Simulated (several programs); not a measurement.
What each method gives for BiTeI (Janus 2H monolayer)

BiTeI (Janus 2H monolayer), relaxed with r2SCAN in the unnamed code, was computed with several methods. In-plane lattice: a = 4.277 Å, b = 4.277 Å, γ = 120.0°; thickness between the outer nuclei 4.04 Å. Bi has 3 Te at 3.06 Å and 3 I at 3.33 Å; Te has 3 Bi at 3.06 Å; I has 3 Bi at 3.33 Å. (Calculated; spin-unpolarised; the phase may be known or hypothetical.)

```xyz
3
Lattice="4.2767 0.0000 0.0000 -2.1384 3.7037 0.0000 0.0000 0.0000 31.3166" Properties=species:S:1:pos:R:3 pbc="T T F"
Bi    0.0000    2.4692    9.1410
Te    2.1384    1.2346   10.9518
I     2.1384    1.2346    6.9072
```
Two periodic directions, a and b.

Gaps and times are for a single point on this cell. Times are rough, from shared hosts (Arm Neoverse V1; Intel Xeon Platinum 8488C), and each method has its own mesh and cell size. PM6 (MOPAC), PM7 (MOPAC), GFN1-xTB (tblite), GFN2-xTB (tblite) treat a cluster of cells at its zone centre, which samples few k points: where these miss a band edge, the gap comes out too large for that reason alone. Gaps from k meshes are read at a limited set of points (mesh, symmetry points, PBE's band edges), so each method's own least gap may be somewhat smaller. xTB and the PM methods were fitted mostly to molecules, and can miss a solid's gap by electronvolts. Minimal bases can be far off for gaps. Times of the plane-wave rungs are withheld (a dash), since they come from other jobs, hosts and meshes; the meshes of hybrids and Hartree-Fock don't converge their gaps to the digits shown. GLLB-SC's gap includes the derivative discontinuity. d marks a direct gap, i an indirect one (no mark: not told apart).

```csv
method,kind,gap (eV),atoms computed,processor time
PM6 (MOPAC),semi-empirical,4.83,cluster,–
PM7 (MOPAC),semi-empirical,5.97,cluster,–
GFN1-xTB (tblite),tight binding,2.45,cluster,–
GFN2-xTB (tblite),tight binding,2.17,cluster,–
PBE/single zeta (GPAW),small basis,1.73 i,3,–
"light PBE (260 eV, its own mesh)",light plane-wave,1.67 i,3,8.3 s
LDA,semilocal,1.57 i,3,–
PBE,semilocal,1.65 i,3,–
r2SCAN,semilocal,1.86 i,3,–
GLLB-SC (GPAW),model potential,2.73,3,–
PBE+SOC,semilocal,0.62 d,3,–
HSE06,hybrid,2.17 i,3,–
PBE0,hybrid,2.80 i,3,–
Hartree-Fock,exact exchange,6.57 i,3,–
r2SCANh,hybrid,2.27 i,3,–
```

Against HSE06 (2.17 eV) the nearest gap at the points sampled is that of GFN2-xTB (tblite) (0.00 eV) and the farthest that of Hartree-Fock (+4.40 eV). HSE06 is only a yardstick of convenience, and nearness to it can be luck.

Only the rows marked +SOC include spin-orbit coupling.
